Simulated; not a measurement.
# Structures of Ga₂Cl₃: which is lowest?

Plane-wave DFT with scalar-relativistic PAW potentials, cutoff 420 eV, Γ-centred meshes chosen by cell and gap, Gaussian smearing with energies taken to zero width. Every cell was relaxed (cell and atoms) in a run of its own, within the symmetry of its start. Functional: PBE.

Relaxed structures (starts from databases or built by putting these elements on another compound's sites):
A. Pn-3m, 10 atoms in the computed cell, a = 6.644 Å; sites (symmetry × multiplicity) Ga .-3m × 4, Cl -42.m × 6; start: built
B. P-3m1, 5 atoms in the computed cell, a = 4.151 Å, c = 9.542 Å; sites (symmetry × multiplicity) Ga 3m. × 2, Cl -3m. × 1 + 3m. × 2; start: built

**Question.** Rank them by energy. Could pressure change the order?

**Answer.**
| structure | group | E − E(lowest) (meV/atom) | V (Å³/atom) | gap on mesh (eV) |
| --- | --- | --- | --- | --- |
| B | P-3m1 | 0.0 | 28.47 | 0.00 |
| A | Pn-3m | 162 | 29.32 | 0.00 |

B is lowest, 162 meV/atom under A. The lowest is also the densest of these, so pressure wouldn't bring one of the others in at first order. Other structures may lie lower than all of these, and vibrations aren't counted.

Spin polarisation was left out, and a magnetic state may lie lower.

Run times: of two timed runs behind this (PBE cell relaxation; inputs of 5 to 10 atoms), the shorter took 54 s of wall time and the longer 2.1 min, on one thread of Arm Neoverse V1. Launch command: `dft run input.yaml --threads 1 --pin off --max-ram 2560MiB --backend cpu --events-out ev --progress --plain --runs-dir out`. The hosts were shared with other jobs. The program was a development build.
